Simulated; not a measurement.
Al$_{3}$GaSb$_{4}$ (P-43m) at 2 levels of theory

One geometry, relaxed with PBE; plane waves with PAW potentials, scalar-relativistic unless the row names spin-orbit coupling. No spin polarisation but for the spin–orbit row. Gaps are the least over mesh and band path; pressure is positive in compression.

```
CELL_PARAMETERS angstrom
6.22477 0.00000 0.00000
0.00000 6.22477 0.00000
0.00000 0.00000 6.22477
ATOMIC_POSITIONS crystal
Al 0.50000 0.00000 0.00000
Al 0.00000 0.00000 0.50000
Al 0.00000 0.50000 0.00000
Ga 0.50000 0.50000 0.50000
Sb 0.24990 0.75010 0.24990
Sb 0.24990 0.24990 0.75010
Sb 0.75010 0.75010 0.75010
Sb 0.75010 0.24990 0.24990
```

```
level  cutoff (eV)  k mesh  gap (eV)  pressure (GPa)
  PBE          420   6×6×6      0.40             0.0
```

Problem. What comes out on the same cell with PBE with spin-orbit coupling?

Solution.
| level | cutoff (eV) | k mesh | gap (eV) | pressure (GPa) |
| --- | --- | --- | --- | --- |
| PBE with spin-orbit coupling | 420 | 6×6×6 | 0.20 | 0.0 |

Spin-orbit coupling matters for the bands of heavy elements and enters only rows that name it.

The cell was found from a structure generator's guess, not taken from experiment.

Wall time of the runs with 8 atoms in the input, where recorded: PBE cell relaxation, 64 s; PBE single point, 4.7 min; PBE single point with spin-orbit coupling, 6.7 min. They ran on one thread of Intel Xeon Platinum 8259CL (Skylake/Cascade Lake). Each time covers all that its run computed. The hosts were shared, so the times are rough. The program was a development build.
